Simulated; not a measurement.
The calculation used DFT PBE, scalar-relativistic, plane waves, PAW. All cells share a 420 eV cutoff and Γ-centred k meshes spaced at most about 0.3 Å⁻¹ (about 0.25 or finer for metals, 2π included). No spin polarisation.

All energies are static (0 K, no zero-point motion).

Question: Which of these relaxed structures of Nb2WSe5 is the lowest in energy?
A.

Space group Cmcm (No. 63). a = 3.434 Å, b = 14.913 Å, c = 16.084 Å, α = 90.00°, β = 90.00°, γ = 90.00°
| atom | site | symmetry | x | y | z |
| --- | --- | --- | --- | --- | --- |
| Nb | 8f | m.. | 0.5000 | 0.2696 | 0.6096 |
| W | 4c | m2m | 0.0000 | 0.2769 | 0.7500 |
| Se | 8f | m.. | 0.0000 | 0.3970 | 0.6389 |
| Se | 4c | m2m | 0.5000 | 0.1550 | 0.7500 |
| Se | 8f | m.. | 0.0000 | 0.1547 | 0.9584 |

B.

Space group P3m1 (No. 156). a = 3.339 Å, b = 3.339 Å, c = 19.338 Å, α = 90.00°, β = 90.00°, γ = 120.00°
```csv
atom,site,symmetry,x,y,z
Nb,1a,3m.,0.0000,0.0000,0.5996
Nb,1c,3m.,0.6667,0.3333,0.3967
W,1a,3m.,0.0000,0.0000,0.0031
Se,1b,3m.,0.3333,0.6667,0.9166
Se,1b,3m.,0.3333,0.6667,0.0896
Se,1b,3m.,0.3333,0.6667,0.4982
Se,1c,3m.,0.6667,0.3333,0.6890
Se,1a,3m.,0.0000,0.0000,0.3073
```

C.

Space group P-6m2 (No. 187). a = 3.391 Å, b = 3.391 Å, c = 18.328 Å, α = 90.00°, β = 90.00°, γ = 120.00°
```
atom  site  symmetry       x       y       z
  Nb    2h       3m. 0.3333  0.6667  0.5962
   W    1a      -6m2  0.0000  0.0000  0.0000
  Se    2h       3m. 0.3333  0.6667  0.9098
  Se    1b      -6m2  0.0000  0.0000  0.5000
  Se    2g       3m. 0.0000  0.0000  0.6894
```

Answer: C. The next of these, A, lies 117 meV/atom higher. Counting Se atoms around Nb and W (those within 1.25 times the shortest such distance or 1.15 times the sum of covalent radii): C has Nb 6, W 6; A has Nb 6, W 4; B has Nb 6, W 6. All come from invented guesses.

No dispersion correction is applied, so the spacing and binding between layers, chains or molecules are poorly described (P-6m2, Cmcm, P3m1), and this can change margins and order among such cells. These runs have no spin–orbit coupling, which can matter for W. Cells relaxed within their symmetry can be saddle points. Some candidate types were left out of the draw beforehand, so a known form may be missing.
